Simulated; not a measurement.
All numbers below come from DFT PBE, scalar-relativistic, plane waves, PAW. All cells share a 420 eV cutoff and Γ-centred k meshes spaced at most about 0.3 Å⁻¹ (about 0.25 or finer for metals, 2π included). No spin polarisation.

All energies are static (0 K, no zero-point motion).

Two relaxed structures of Be3B2Se:

1.

```xyz
6
Lattice="3.9006 0.0000 0.0000 -1.9503 3.3780 0.0000 0.0000 0.0000 4.9437" Properties=species:S:1:pos:R:3 pbc="T T T"
Be    0.0000    2.2520    2.4719
Be    1.9503    1.1260    2.4719
Be    0.0000    0.0000    2.4719
B     0.0000    2.2520    0.0000
B     1.9503    1.1260    0.0000
Se    0.0000    0.0000    0.0000
```

2.

```xyz
6
Lattice="3.8057 0.0000 0.0000 -1.9028 3.2958 0.0000 0.0000 0.0000 4.8029" Properties=species:S:1:pos:R:3 pbc="T T T"
Be    0.0000    2.1972    2.4014
Be    1.9028    1.0986    2.4014
Be    0.0000    0.0000    0.0000
B     0.0000    2.1972    0.0000
B     1.9028    1.0986    0.0000
Se    0.0000    0.0000    2.4014
```

**Question.** Which placement of the atoms is lower in energy, and by how much?

**Answer.** Cell 2 is lower, by 254 meV/atom. The two share one framework of sites and differ in which element sits where. Cell 1 has space group P6/mmm (No. 191), 10.9 Å³/atom and no gap on its mesh; cell 2 has space group P6/mmm (No. 191), 10.0 Å³/atom and no gap. Counting B or Se atoms around Be (for each partner element, those within 1.25 times its shortest distance or 1.15 times the sum of covalent radii, where it is the nearest in units of that sum or under 1.3; the shortest distance is added where it exceeds 1.18 times the sum of covalent radii; a slash parts the counts of unlike sites), cell 1 has Be 2/2 from 2.5 Å and cell 2 has Be 3/8. The denser one is the lower, and pressure would at first widen the difference. Even the lower one lies +0.97 eV/atom against the reference forms of the elements (uncorrected), so neither is stable at this level. Both come from invented guesses.

Cells relaxed within their symmetry can be saddle points.
